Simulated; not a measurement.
All numbers below come from DFT PBE, scalar-relativistic, plane waves, PAW. Settings: cutoff 420 eV, Γ-centred meshes spaced at most about 0.3 Å⁻¹, and about 0.25 Å⁻¹ or finer for metals (2π included), Gaussian smearing. No spin polarisation.

All energies are static (0 K, no zero-point motion).

Compare these two cells of HfSi3, each relaxed at this level.

A.

```
Hf Si
1.0
     1.82545   -2.24557    0.00000
     1.82545    2.24557    0.00000
     0.00000    0.00000    7.89656
Hf Si
1 3
Direct
  0.00000 0.00000 0.00000
  0.50000 0.50000 0.74172
  0.00000 0.00000 0.50000
  0.50000 0.50000 0.25828
```

B.

```
Hf Si
1.0
     3.97405    0.00000    0.00000
     0.00000    3.97405    0.00000
     0.00000    0.00000    3.97405
Hf Si
1 3
Direct
  0.00000 0.00000 0.00000
  0.00000 0.50000 0.50000
  0.50000 0.00000 0.50000
  0.50000 0.50000 0.00000
```

Task: Which form is favoured at zero pressure, and by what margin per atom?

Result: B is lower, by 146 meV/atom. A has Hf and Si ordered on fcc sites, space group Cmmm (No. 65), 16.2 Å³/atom and no gap on its mesh; B has the Cu3Au (L1_2) type, space group Pm-3m (No. 221), 15.7 Å³/atom and no gap. Counting Si atoms around Hf (those within 1.25 times the shortest such distance or 1.15 times the sum of covalent radii, 1.27 where that leaves under three; a plus sign parts nearer from farther groups), A has Hf 4+4 and B has Hf 12. The denser one is the lower, and pressure would at first widen the difference. In A, Hf has 4 Si at 2.74 Å, 4 Hf at 2.89 Å and 4 Si at 3.03 Å; Si on a site of symmetry mm2 has 2 Si at 2.64 Å, 2 Hf at 2.74 Å, 6 Si at 2.89–2.95 Å and 2 Hf at 3.03 Å; around Si on a site of symmetry mmm lie 4 Si at 2.64 Å and 8 Si at 2.89–2.95 Å. In B, Hf has 12 Si at 2.81 Å; Si has 4 Hf at 2.81 Å and 8 Si at 2.81 Å. Both come from invented guesses. The lowest form computed isn't among them: it has the TiAl3 (D0_22) type, space group I4/mmm (No. 139), 15.8 Å³/atom and lies 67 meV/atom below the best shown.

These runs have no spin–orbit coupling, which can matter for Hf. Cells relaxed within their symmetry can be saddle points. Some types were kept out of the candidates beforehand, so the set may lack a known form.
